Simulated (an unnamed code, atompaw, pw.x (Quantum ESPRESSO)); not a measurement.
## pw.x on fcc Li: one setting changed

Potential: PAW, atompaw 4.2.0.5, PBE; core none, reference 1s2 2s0.5 2p0.5; waves: 1s (bound); 2s (bound); 2p (bound); 2p channel at 2.65 Ry; 3d channel at -0.15 Ry; 3d channel at 1.2 Ry; local part: vpsmatchnc scheme with l = 3 at 0 Ry, radius 2.65 bohr; core correction: none; augmentation: besselshape compensation charge, radius 2.40 bohr; PAW radius 3.00 bohr; waves and projectors: bloechl.

The reference run (k-mesh 13³, cutoffs 40/400 Ry, Fermi–Dirac 0.01 Ry, mixing_beta 0.4, conv_thr 1e-9, no spin) gives 0.09 GPa at 20.348 Å³/atom, where all-electron LAPW gives -0.05 GPa. This run, with its own iteration cap, changes tot_charge to -2, a wrong or extreme entry chosen on purpose.

```
&control
  calculation='scf', prefix='x', pseudo_dir='./', outdir='./tmp', tstress=.true., disk_io='none'
/
&system
  ibrav=0, nat=1, ntyp=1, ecutwfc=40, ecutrho=400, nbnd=8,
  occupations='smearing', smearing='fd', degauss=0.01, tot_charge=-2
/
&electrons
  conv_thr=1e-09, mixing_beta=0.4, electron_maxstep=70
/
ATOMIC_SPECIES
Li 1.0 Li.UPF
CELL_PARAMETERS angstrom
  0.00000000 2.16685863 2.16685863
  2.16685863 0.00000000 2.16685863
  2.16685863 2.16685863 0.00000000
ATOMIC_POSITIONS crystal
Li 0.0000 0.0000 0.0000
K_POINTS automatic
13 13 13 0 0 0
```

```bash
pw.x < Li.scf.in > Li.scf.out
```

Problem. How does the run end?

Solution. It converges in 10 iterations; the free energy moves by +5.45 eV/atom and the pressure by +78.22 GPa. The cell is charged against a uniform background, so energy and pressure depend on the zero of the potential and are not those of the crystal.

```
Message from routine setup:
     using ibrav=0 with symmetry is DISCOURAGED, use correct ibrav instead
     lattice parameter (alat)  =       5.7909  a.u.
     unit-cell volume          =     137.3151 (a.u.)^3
     number of electrons       =         5.00
     number of Kohn-Sham states=            8
     kinetic-energy cutoff     =      40.0000  Ry
     charge density cutoff     =     400.0000  Ry
     scf convergence threshold =      1.0E-09
     Exchange-correlation= SLA PW PBX PBC
     number of k points=    84  Fermi-Dirac smearing, width (Ry)=  0.0100
     iteration #  1     ecut=    40.00 Ry     beta= 0.40
     total energy              =     -14.75696051 Ry
     estimated scf accuracy    <       0.81924410 Ry
     iteration #  2     ecut=    40.00 Ry     beta= 0.40
     total energy              =     -14.60980107 Ry
     estimated scf accuracy    <       0.23812457 Ry
     iteration #  3     ecut=    40.00 Ry     beta= 0.40
     total energy              =     -14.63912594 Ry
     estimated scf accuracy    <       0.00155076 Ry
     [... 4 iterations left out ...]
     iteration #  8     ecut=    40.00 Ry     beta= 0.40
     total energy              =     -14.64364828 Ry
     estimated scf accuracy    <       0.00000001 Ry
     iteration #  9     ecut=    40.00 Ry     beta= 0.40
     total energy              =     -14.64364828 Ry
     estimated scf accuracy    <          1.2E-09 Ry
     iteration # 10     ecut=    40.00 Ry     beta= 0.40
     the Fermi energy is     4.0338 ev
!    total energy              =     -14.64364828 Ry
     estimated scf accuracy    <          3.6E-10 Ry
     smearing contrib. (-TS)   =      -0.00202376 Ry
     The total energy is F=E-TS. E is the sum of the following terms:
     one-electron contribution =      -9.15296558 Ry
     hartree contribution      =       1.24018220 Ry
     xc contribution           =      -3.44118834 Ry
     ewald contribution        =      -5.03859376 Ry
     one-center paw contrib.   =       1.75094097 Ry
     convergence has been achieved in  10 iterations
          total   stress  (Ry/bohr**3)                   (kbar)     P=      783.05
     Message from routine punch:
     Nothing written, as per user request (disk_io='none')
```

The run took about 12 s on one core of a shared host (AMD EPYC 7R43 64-Core Processor, 256 threads, 1004 GiB, load 51).

The version of Quantum ESPRESSO was 7.5.
